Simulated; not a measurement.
## Stiffness of LuP from strained cells

```
CELL_PARAMETERS angstrom
0.00000 2.76247 2.76247
2.76247 0.00000 2.76247
2.76247 2.76247 0.00000
ATOMIC_POSITIONS crystal
Lu 0.00000 0.00000 0.00000
P 0.50000 0.50000 0.50000
```

Atoms are numbered in the order listed.

The conventional cell has a = 5.525 Å, b = 5.525 Å, c = 5.525 Å, α = 90.00°, β = 90.00°, γ = 90.00°. Around Lu (atom 1) lie 6 P at 2.76 Å. P (atom 2) is surrounded by 6 Lu at 2.76 Å.

The cell was built from the rocksalt type and relaxed in the same program, and has space group Fm-3m; it needn't be a known or the stable phase.

No spin–orbit coupling, which matters for the heavy atoms here.

The calculation used DFT, PBE, all-electron LAPW, scalar-relativistic.

Sampling and basis: a Γ-centred 12×12×12 k mesh, Fermi–Dirac smearing of 0.05 eV, basis error target 0.25 meV/atom, no spin polarisation.

The unstrained cell is at 0.00 GPa. Large strains and very small stresses are left out. Each strain is applied once, with fractional coordinates held (clamped ions), and σ below is the change of stress, positive in tension. One finite strain gives stress–strain coefficients at this pressure with an error of the order of the strain times third-order constants, a few per cent for each per cent of strain. In a metal the k mesh adds noise of tens of per cent to soft shears.

(1) Estimate the stiffness probed by this change, and the stress that it gives: z strained by -2 % at fixed volume.

(2) Estimate the stiffness probed by this change, and the stress that it gives: x and y strained by +2 %, z held.

(3) What do those two numbers (x and y strained by +2 %, z held) give for C11, and is the cell stable to tetragonal shear?

(4) Scaling the volume by 0.9700 and 1.0300 gives 2.84 GPa and -2.46 GPa. Combine this with the best C11 − C12 to estimate C11 and C12.

## Answers

(1) σzz − σxx = -6.01 GPa and εzz − εxx = -0.0302, so C11 − C12 = (σzz − σxx)/(εzz − εxx) = 199 GPa.

(2) σxx = 4.22 GPa, σzz = 1.01 GPa and εxx = εyy = 0.0200, so C12 = σzz/(2εxx) = 25 GPa and C11 + C12 = σxx/εxx = 211 GPa.

(3) C11 = 211 − 25 = 186 GPa and C11 − C12 = 161 GPa: positive, so stable to it.

(4) B = −ΔP/Δln V = 88.2 GPa = (C11 + 2 C12)/3; with C11 − C12 = 199.4 GPa, C11 = B + (2/3)(C11 − C12) = 221 GPa and C12 = B − (C11 − C12)/3 = 22 GPa.

Time and hardware: 5 timed runs behind this (inputs of 2 atoms) needed 10 to 57 s of wall time each (median 17 s), on one thread of AMD EPYC 9R14 (Zen 4) or Arm Neoverse V1. Launch command: `dft run input.yaml --threads 1 --pin off --max-ram 2048MiB --backend cpu --events-out ev --progress --plain --runs-dir out`. The hosts were shared, and the program was a development build.
